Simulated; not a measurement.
Method: DFT PBE, scalar-relativistic, plane waves, PAW. All cells share a 420 eV cutoff and Γ-centred k meshes spaced at most about 0.3 Å⁻¹ (about 0.25 or finer for metals, 2π included). No spin polarisation.

Temperature and zero-point effects are left out.

Question: Order these relaxed structures of Hf2SnS3 by energy, lowest first, with the energy over the lowest of them.
A.

```xyz
6
Lattice="4.6368 0.0000 0.0000 -2.3184 4.0156 0.0000 0.0000 0.0000 6.1383" Properties=species:S:1:pos:R:3 pbc="T T T"
Hf    0.0000    2.6771    4.6681
Hf    0.0000    2.6771    1.4702
Sn    2.3184    1.3385    3.0692
S     2.3184    1.3385    0.0000
S     0.0000    0.0000    3.0692
S     0.0000    0.0000    0.0000
```

B.

```xyz
6
Lattice="5.7594 0.0000 0.0000 -2.8797 4.9878 0.0000 0.0000 0.0000 4.9048" Properties=species:S:1:pos:R:3 pbc="T T T"
Hf    0.0000    3.3252    2.4524
Hf    2.8797    1.6626    2.4524
Sn    0.0000    0.0000    2.4524
S     0.0000    3.3252    0.0000
S     2.8797    1.6626    0.0000
S     0.0000    0.0000    0.0000
```

C.

```xyz
6
Lattice="5.0069 0.0000 0.0000 0.0000 5.0069 0.0000 0.0000 0.0000 5.5695" Properties=species:S:1:pos:R:3 pbc="T T T"
Hf    2.5034    2.5034    0.0000
Hf    0.0000    0.0000    0.0000
Sn    2.5034    2.5034    2.7847
S     0.0000    2.5034    0.0000
S     2.5034    0.0000    0.0000
S     0.0000    0.0000    2.7847
```

Answer: C (0 meV/atom), A (802 meV/atom), B (830 meV/atom). Forms: C P4/mmm; A P-6m2; B P6/mmm. Counting S atoms around Hf and Sn (those within 1.25 times the shortest such distance or 1.15 times the sum of covalent radii, 1.27 where that leaves under three; a plus sign parts nearer from farther groups; the shortest distance is added where it exceeds 1.18 times the sum of covalent radii; a slash parts the counts of unlike sites): C has Hf 4/4+2, Sn 12 from 3.5 Å; A has Hf 9, Sn 3+2; B has Hf 2, Sn 2. All come from invented guesses. The lowest form computed isn't among them: it has space group P6/mmm (No. 191), 21.3 Å³/atom and lies 82 meV/atom below the best shown.

The k mesh leaves some 4 meV/atom of noise in the energy of each metallic cell. Spin–orbit coupling, which can matter for Hf, is left out. Cells relaxed within their symmetry can be saddle points. Some types were kept out of the candidates beforehand, so the set may lack a known form.
